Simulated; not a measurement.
## Two states of MnCl2

```yaml
crystal:
  lattice:
    - [6.06167, 0.00000, 0.00000]
    - [0.00000, 6.06167, 0.00000]
    - [0.00000, 0.00000, 3.98465]
  atoms:
    - { symbol: Mn, position: [0.00000, 0.00000, 0.00000] }
    - { symbol: Mn, position: [0.50000, 0.50000, 0.50000] }
    - { symbol: Cl, position: [0.30400, 0.30400, 0.00000] }
    - { symbol: Cl, position: [0.69600, 0.69600, 0.00000] }
    - { symbol: Cl, position: [0.80400, 0.19600, 0.50000] }
    - { symbol: Cl, position: [0.19600, 0.80400, 0.50000] }
```

The numbers come from plane-wave PAW DFT: PBE, 420 eV, 4×4×6 Γ-centred k points, gaussian occupations (width 0.0118 eV). Nothing was relaxed.

State A: Mn1 up, Mn2 down (collinear spin). State B: Mn1 up, Mn2 up (collinear spin).

**Question.** Which state is lower, and how do they differ?

**Answer.** State A is lower by 19.8 meV an atom at zero smearing.

| state | free energy (meV/atom) | largest moment in a small sphere (μB) | net moment (μB/cell) | gap on mesh (eV) | pressure (GPa) | largest force (eV/Å) |
| --- | --- | --- | --- | --- | --- | --- |
| A | 0.0 | 4.41 | 0.00 | 2.17 | -3.1 | 0.05 |
| B | 19.8 | 4.46 | 10.00 | 1.69 | -2.5 | 0.08 |

Origin: a known structure type with other elements, at an estimated volume, so it need not be a known compound.

Of two timed runs behind this (inputs of 6 atoms), the shorter took 61 s of wall time and the longer 80 s, on one thread (processor not recorded). The program was a development build.
